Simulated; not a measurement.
Cu Kα1 powder pattern (kinematic, no thermal factors).
2θ (°) (relative intensity): 11.95 (66), 22.06 (2), 25.16 (33), 31.40 (57), 32.85 (100), 33.71 (22), 36.39 (2), 42.96 (15), 45.00 (21), 46.73 (9), 48.81 (4), 49.20 (8), 52.25 (9), 56.82 (40), 59.19 (2), 59.54 (17), 62.72 (2), 63.97 (9), 65.53 (7), 66.89 (3), 68.87 (11), 71.38 (2), 71.82 (4), 74.47 (9), 75.27 (9), 75.75 (4), 80.47 (3), 81.56 (7), 81.60 (2), 85.83 (1), 86.12 (6), 88.48 (2)

The pattern is computed from a structure relaxed with DFT PBE+D3(BJ), scalar-relativistic, plane waves, PAW. No spin polarisation. Its elements are Ba, Br.

Give the structure.

BaBr2.
Space group P4/mmm (No. 123). a = 4.026 Å, b = 4.026 Å, c = 7.401 Å, α = 90.00°, β = 90.00°, γ = 90.00°
| atom | site | symmetry | x | y | z |
| --- | --- | --- | --- | --- | --- |
| Ba | 1a | 4/mmm | 0.0000 | 0.0000 | 0.0000 |
| Br | 2h | 4mm | 0.5000 | 0.5000 | 0.2390 |

A pattern alone doesn't exclude other cells with like lines; this is the one computed.

The cell was found from a structure generator's guess, not taken from experiment.

Wall-clock times with 3 atoms in the input, where recorded: PBE+D3(BJ) cell relaxation, 15 s; PBE+D3(BJ) single point, 22 s. They ran on one thread of Intel Xeon 6975P-C (Granite Rapids). Each time covers all that its run computed. The hosts were shared, and the program was a development build.
